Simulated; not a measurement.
**HfPd in the CsCl-type structure**

The computed numbers are results of PBEsol, scalar-relativistic (no spin polarisation) in a plane-wave PAW code at 420 eV, 10×10×10 k-mesh, Gaussian smearing of 0.05 eV. The datasets are the program's generated set soft_2.

```cif
data_structure
_symmetry_space_group_name_H-M 'Pm-3m'
_symmetry_Int_Tables_number 221
_cell_length_a 3.2838
_cell_length_b 3.2838
_cell_length_c 3.2838
_cell_angle_alpha 90.000
_cell_angle_beta 90.000
_cell_angle_gamma 90.000
_cell_volume 35.41
loop_
_atom_site_label
_atom_site_type_symbol
_atom_site_symmetry_multiplicity
_atom_site_Wyckoff_symbol
_atom_site_fract_x
_atom_site_fract_y
_atom_site_fract_z
_atom_site_occupancy
Hf1 Hf 1 a 0.00000 0.00000 0.00000 1
Pd1 Pd 1 b 0.50000 0.50000 0.50000 1
```

This is a trial structure made by placing the elements on a prototype's sites, so it needn't be the stable form.

**Question.** Which orbitals carry the states at the Fermi level, and how many states are there?

**Answer.** Within 0.1 eV of it: Hf 5d 77 %, Pd 4d 20 % (shares among the projected shells). The density of states at the Fermi level is about 1.8 states/eV per cell, averaged over 0.3 eV.

Density of states (tetrahedra, averaged over 0.5 eV; states/eV per cell of 2 atoms; energy in eV from the Fermi level; projections on Löwdin-orthogonalised atomic orbitals, summed over sites):

| E | total | Pd 4d | Hf 5d | Hf 6s | Hf 5p |
| --- | --- | --- | --- | --- | --- |
| -5.60 | 1.36 | 0.64 | 0.26 | 0.41 | 0.01 |
| -5.10 | 2.90 | 1.89 | 0.62 | 0.31 | 0.01 |
| -4.60 | 3.28 | 2.43 | 0.73 | 0.03 | 0.01 |
| -4.10 | 5.52 | 4.73 | 0.71 | 0.01 | 0.03 |
| -3.60 | 4.95 | 4.32 | 0.44 | 0.10 | 0.02 |
| -3.10 | 2.64 | 2.10 | 0.31 | 0.16 | 0.01 |
| -2.60 | 1.17 | 0.70 | 0.26 | 0.14 | 0.01 |
| -2.10 | 0.76 | 0.23 | 0.35 | 0.11 | 0.00 |
| -1.60 | 0.59 | 0.22 | 0.28 | 0.03 | 0.00 |
| -1.10 | 1.20 | 0.38 | 0.58 | 0.05 | 0.00 |
| -0.60 | 1.47 | 0.32 | 0.87 | 0.08 | 0.00 |
| -0.10 | 1.79 | 0.33 | 1.20 | 0.07 | 0.00 |
| 0.40 | 2.55 | 0.41 | 1.86 | 0.01 | 0.01 |
| 0.90 | 1.61 | 0.20 | 1.17 | 0.02 | 0.00 |
| 1.40 | 2.07 | 0.16 | 1.60 | 0.08 | 0.00 |
| 1.90 | 1.29 | 0.08 | 1.08 | 0.04 | 0.00 |
| 2.40 | 1.28 | 0.08 | 1.03 | 0.07 | 0.00 |
| 2.90 | 0.98 | 0.08 | 0.72 | 0.07 | 0.00 |
| 3.40 | 1.34 | 0.13 | 1.00 | 0.09 | 0.00 |
| 3.90 | 2.86 | 0.26 | 2.36 | 0.08 | 0.00 |
| 4.40 | 0.78 | 0.05 | 0.51 | 0.06 | 0.00 |
| 4.90 | 0.35 | 0.01 | 0.15 | 0.05 | 0.00 |

These numbers lack spin–orbit coupling.

Run time: the PBEsol single point behind this (2 atoms in its input) took 4.3 s of wall time on 4 threads (processor not recorded). The program was a development build.
